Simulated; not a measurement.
All numbers below come from an electronic-structure code, DFT PBE, scalar-relativistic, plane waves, PAW. Settings: cutoff 420 eV, Γ-centred meshes spaced at most about 0.3 Å⁻¹, and about 0.25 Å⁻¹ or finer for metals (2π included), Gaussian smearing. Collinear spin in cells that started with moments and kept them past the coarse steps, no spin elsewhere.

These are static total energies at zero pressure. All come from trial cells, and lower structures may exist.

Task: Order these relaxed structures of Cu2Ge3Mo by energy, lowest first, with the energy over the lowest of them.
A. Space group P6/mmm (No. 191), hexagonal, a = 5.424 Å, c = 3.990 Å. Cu is surrounded by 6 Ge at 2.54 Å, 3 Cu at 3.13 Å and 3 Mo at 3.13 Å; around Ge lie 4 Cu at 2.54 Å, 4 Ge at 2.71 Å and 4 Mo at 3.37 Å; around Mo lie 6 Cu at 3.13 Å and 12 Ge at 3.37 Å.
B. Space group P-4m2 (No. 115), tetragonal, a = 3.665 Å, c = 6.892 Å. Cu has 5 Ge at 2.51–2.60 Å, 2 Ge at 2.78 Å and 2 Mo at 2.78 Å; Ge on a site of symmetry 2mm has 5 Cu at 2.51–2.60 Å, 2 Ge at 2.93 Å and 2 Mo at 2.93 Å; Ge on a site of symmetry -4m2 is surrounded by 4 Mo at 2.59 Å, 4 Cu at 2.78 Å and 4 Ge at 2.93 Å; Mo has 4 Ge at 2.59 Å, 4 Cu at 2.78 Å and 4 Ge at 2.93 Å.
C. Space group Cmmm (No. 65), orthorhombic, a = 4.825 Å, b = 8.400 Å, c = 4.737 Å. Cu is surrounded by 2 Cu at 2.41 Å, 2 Ge at 2.42 Å and 4 Ge at 2.73 Å; around Ge on a site of symmetry m2m lie 5 Ge at 2.72–2.94 Å, 3 Mo at 2.73–2.83 Å and 4 Cu at 2.73 Å; Ge on a site of symmetry mmm has 4 Cu at 2.42 Å and 4 Ge at 2.79 Å; around Mo lie 6 Ge at 2.73–2.83 Å, 4 Ge at 3.38 Å and 8 Cu at 3.39 Å.

Result: B (0 meV/atom), C (295 meV/atom), A (504 meV/atom). Forms: B P-4m2, no spin; C Cmmm, moments up to 1.0 μB; A P6/mmm, moments up to 2.8 μB. Counting Ge atoms around Cu and Mo (those within 1.25 times the shortest such distance or 1.15 times the sum of covalent radii; a plus sign parts nearer from farther groups; the shortest distance is added where it is long for a bond): B has Cu 7, Mo 4+4; C has Cu 2+4, Mo 6+4; A has Cu 6, Mo 12 from 3.4 Å. Even the lowest lies +0.16 eV/atom against the elements.

Another magnetic order may lie lower. Cells relaxed within their symmetry can be saddle points. Some types were kept out of the candidates beforehand, so the set may lack a known form.

Timing: 3 of the runs behind this (PBE cell relaxation; inputs of 6 atoms) took 3.2 to 12 min of wall time each, on one thread of Arm Neoverse V2. Launch command: `dft run input.yaml --threads 1 --pin off --max-ram 2560MiB --backend cpu --events-out ev --progress --plain --runs-dir out`. The hosts were shared, so the times are rough. The program was a development build.
